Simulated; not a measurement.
# rocksalt-structured LuBi

Level of theory: DFT, PBE, scalar-relativistic, no spin polarisation; plane waves to 420 eV with PAW datasets, Γ-centred 10×10×10 mesh, 0.05 eV Gaussian smearing; PAW files: the program's generated set soft_2.

```
Lu Bi
1.0
     0.00000    3.11514    3.11514
     3.11514    0.00000    3.11514
     3.11514    3.11514    0.00000
Lu Bi
1 1
Direct
  0.50000 0.50000 0.50000
  0.00000 0.00000 0.00000
```

The cell was built from a prototype; rock salt is the usual structure of such lanthanide and actinide compounds.

The run above is the reference. The same cell was run again with other input settings; several of them aren't fit for production, so the rows show the settings' effect and aren't properties of the material.

| keys changed | outcome | ΔE (meV/atom) | P (GPa) | gap on the mesh (eV) | cell moment (μB) | largest force component (eV/Å) | SCF iterations | rough core-seconds | new warnings |
| --- | --- | --- | --- | --- | --- | --- | --- | --- | --- |
| none (reference) | converged | 0.0 | 0.1 | metal | – | 0.000 | – | – | – |
| kpoints.mp_grid.grid: [10, 10, 10] → [3, 3, 3]; scf.mixing.algorithm: "msr1"; scf.mixing.beta: 0.3 | converged | 130.5 | 0.0 | metal | – | 0.000 | 7 | 0.8 | – |
| kpoints.mp_grid.grid: [10, 10, 10] → [12, 12, 12]; basis.ecutrho_ratio: 4 → 9 | converged | -1.1 | 0.2 | metal | – | 0.000 | 7 | 6 | – |
| crystal.symmetry: {"detect": false}; scf.mixing.algorithm: "msr1"; scf.mixing.beta: 0.9; scf.mixing.ndim: 4 | converged | 0.0 | 0.1 | metal | – | 0.000 | 7 | 80 | – |
| scf.eigensolver.kind: "davidson"; basis.precision: "f64" | converged | 0.0 | 0.1 | metal | – | 0.000 | 6 | 4 | – |

ΔE is the energy with the smearing extrapolated to zero. It is left out where the change alters the Hamiltonian or the spin treatment. The varied runs start from atomic densities (corrected by the program's trained start where that serves), with the default search for lower states unless a row changes it.

Q: What happens with these changes: kpoints.mp_grid.grid: [10, 10, 10] → [12, 12, 12]?

A: outcome converged, ΔE (meV/atom) -1.1, P (GPa) 0.2, gap on the mesh (eV) metal, largest force component (eV/Å) 0.000, SCF iterations 7, rough core-seconds 6.

2 further runs (cut off, refused for memory, with changed atoms or starts, or in doubt) are left out.

Of the reference: These numbers lack spin–orbit coupling.

Hardware used for the timed runs behind this: 2 threads of Arm Neoverse V2. The hosts were shared with other jobs. The program was a development build.
